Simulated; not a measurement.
**A plane-wave run on LaGe$_{2}$Os$_{2}$**

input.yaml

```yaml
crystal:
  lattice:
    - [0.047934, 4.184155, -0.081291]
    - [4.136436, 0.047934, 0.016359]
    - [2.07259, 2.213421, -5.054786]
  atoms:
    - { symbol: Os, position: [0.759429, 0.214346, 0.499712] }
    - { symbol: Os, position: [0.179526, 0.751654, 0.514162] }
    - { symbol: Ge, position: [0.36184, 0.372259, 0.323553] }
    - { symbol: Ge, position: [0.579972, 0.625123, 0.80301] }
    - { symbol: La, position: [0.054613, 0.033287, 0.969229] }
kpoints:
  mp_grid: { grid: [5, 5, 4], shift: [0.5, 0.0, 0.0] }
magnetization:
  spin_polarized: false
scf:
  occupations: { method: fermi_dirac }
  lower_state_search: "off"
  max_iter: 200
hamiltonian:
  pseudopotentials: { kind: paw }
  xc: pbe
basis:
  ecutwfc: 420
  fft_grid_basis: typed
output:
  forces: true
  stress: true
  eigenvalues: true
  populations: true
  elf: true
  write_potential: true
  volumetric_format: npy
  dos:
    e_range: [-12, 8]
    de: 0.05
    projected: { site_lists: { Ge: [Ge], La: [La], Os: [Os] } }
checkpoint:
  read: saved_state
```

The saved state is an earlier solution for the same cell, perhaps on another mesh. 

Output (shortened):

```
Free energy (F): -37608.5111 eV
Harris-Foulkes:  -37608.5111 eV  (|F-HF|=1.74e-9)
Internal energy: -37608.4242 eV  (E = F + TS)
E sigma→0 (E₀):  -37608.4676 eV
Entropy (-TS):   -0.0869 eV (-17.374 meV/atom)
Fermi energy:    17.8752 eV
--- Per-component energies (eV) ---
  E_band       = -369.2404
  E_kinetic    = 1566.3468
  E_local      = -7437.2181  (includes V_loc(G=0)·N_el)
  E_nonlocal   = 935.2778
  E_hartree    = 3268.9334
  E_xc         = -833.3325
  E_vxc        = -857.5134  (∫ρ·V_xc dr)
  E_paw        = -27483.8798  (= ΣΔE_a)
  E_vpaw       = -1113.9993  (= ΣTr[D̂ρ^β])
  E_aug_tail   = 0.0005  (compensation charges beyond the density's cutoff)
  E_ewald      = -7624.5524
  E_smearing   = -0.0869  (= −TS)
--- Forces (eV/Å), atoms counted from 1 ---
  atom   1  Os     2.4250    -0.4994    -1.7509
  atom   2  Os     1.8789     2.7888    -1.5821
  atom   3  Ge    -2.4713     0.0764     4.9082
  atom   4  Ge    -2.0695    -0.5755     0.5013
  atom   5  La     0.2369    -1.7902    -2.0765
--- Stress (GPa, compression-positive) ---
       33.9128      -7.5155      -0.7311
       -7.5155      32.5370       7.8938
       -0.7311       7.8938      23.6498
  P = ⅓ Tr σ = 30.0332 GPa (300.332 kbar)
```

Origin: a cell with some sites substituted, so it need not be a known compound. Caveats: the k mesh is coarse if the cell is a metal; atoms or cell far from equilibrium; f levels without a U or exact exchange are poorly placed.

Time and hardware: the run behind this (5 atoms in its input) needed 27 s of wall time on 2 threads (processor not recorded). The program was a development build.
